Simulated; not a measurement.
**Run, Y$_{2}$MgPd$_{2}$**

input.yaml

```yaml
crystal:
  lattice:
    - [7.72506, 0.0, 0.0]
    - [0.0, 7.72506, 0.0]
    - [0.0, 0.0, 3.855135]
  atoms:
    - { symbol: Mg, position: [0.0, 0.0, 0.0] }
    - { symbol: Mg, position: [0.5, 0.5, 0.0] }
    - { symbol: Pd, position: [0.36806, 0.86806, 0.0] }
    - { symbol: Pd, position: [0.13194, 0.36806, 0.0] }
    - { symbol: Pd, position: [0.63194, 0.13194, 0.0] }
    - { symbol: Pd, position: [0.86806, 0.63194, 0.0] }
    - { symbol: "Y", position: [0.16867, 0.66867, 0.5] }
    - { symbol: "Y", position: [0.33133, 0.16867, 0.5] }
    - { symbol: "Y", position: [0.83133, 0.33133, 0.5] }
    - { symbol: "Y", position: [0.66867, 0.83133, 0.5] }
  symmetry: { tolerance: 0.0003 }
kpoints:
  mp_grid: { grid: [5, 5, 9], shift: [0, 0, 0] }
  band_path:
    path:
      - [0.0, 0.0, 0.0]
      - [0.0, 0.5, 0.0]
      - [0.5, 0.5, 0.0]
      - [0.0, 0.0, 0.0]
      - [0.0, 0.0, 0.5]
      - [0.0, 0.5, 0.5]
      - [0.5, 0.5, 0.5]
      - [0.0, 0.0, 0.5]
      - [0.0, 0.5, 0.0]
      - [0.0, 0.5, 0.5]
      - [0.5, 0.5, 0.0]
    npoints: 6
magnetization:
  spin_polarized: false
scf:
  occupations: { method: fermi_dirac }
  lower_state_search: "off"
  max_iter: 200
hamiltonian:
  pseudopotentials: { kind: paw }
  xc: pbe
basis:
  ecutwfc: 420
  fft_grid_basis: typed
output:
  forces: true
  stress: true
  eigenvalues: true
  bader: true
  populations: true
  elf: true
  write_potential: true
  volumetric_format: npy
  dos:
    e_range: [-12, 8]
    de: 0.05
    projected: { site_lists: { Mg: [Mg], Pd: [Pd], "Y": ["Y"] } }
checkpoint:
  read: saved_state
```

The run starts from an earlier solution of this cell. 

Output (shortened):

```
SCF iter   1: F=—  Δρ=9.79e-4  dr2=3.29e-3
SCF iter   2: F=—  Δρ=5.63e-4  dr2=1.25e-3
SCF iter   3: F=—  Δρ=1.54e-4  dr2=9.58e-5
SCF iter   4: F=—  Δρ=4.82e-5  dr2=6.55e-6
SCF iter   5: F=—  Δρ=1.26e-5  dr2=4.88e-7
SCF iter   6: F=-47141.5397 eV  Δρ=3.94e-6  dr2=2.31e-8
Free energy (F): -47141.5397 eV
Harris-Foulkes:  -47141.5397 eV  (|F-HF|=1.60e-8)
Internal energy: -47141.3171 eV  (E = F + TS)
E sigma→0 (E₀):  -47141.4284 eV
Entropy (-TS):   -0.2226 eV (-22.261 meV/atom)
Fermi energy:    11.7813 eV
--- Per-component energies (eV) ---
  E_band       = -2146.1773
  E_kinetic    = 3432.3681
  E_local      = -16130.2507  (includes V_loc(G=0)·N_el)
  E_nonlocal   = 1252.8913
  E_hartree    = 6305.8192
  E_xc         = -1428.6994
  E_vxc        = -1720.7464  (∫ρ·V_xc dr)
  E_paw        = -26888.3666  (= ΣΔE_a)
  E_vpaw       = -1592.0784  (= ΣTr[D̂ρ^β])
  E_aug_tail   = 0.0008  (compensation charges beyond the density's cutoff)
  E_ewald      = -13685.0797
  E_smearing   = -0.2226  (= −TS)
--- Forces (eV/Å), atoms counted from 1 ---
  atom   1  Mg     0.0000     0.0000     0.0000
  atom   2  Mg     0.0000     0.0000     0.0000
  atom   3  Pd     0.0078     0.0078     0.0000
  atom   4  Pd    -0.0078     0.0078     0.0000
  atom   5  Pd    -0.0078    -0.0078     0.0000
  atom   6  Pd     0.0078    -0.0078     0.0000
  atom   7  Y     -0.0152    -0.0152     0.0000
  atom   8  Y      0.0152    -0.0152     0.0000
  atom   9  Y      0.0152     0.0152     0.0000
  atom  10  Y     -0.0152     0.0152     0.0000
--- Stress (GPa, compression-positive) ---
       -1.3032       0.0000       0.0000
        0.0000      -1.3032       0.0000
        0.0000       0.0000      -1.5782
  P = ⅓ Tr σ = -1.3949 GPa (-13.949 kbar)
```

Absolute energies hang on the potentials; compare differences alone.

Origin: a known structure type with other elements, at an estimated volume, so it need not be a known compound.

The run behind this (10 atoms in its input) took 2.1 min (wall time) on one thread (processor not recorded). The program was a development build.
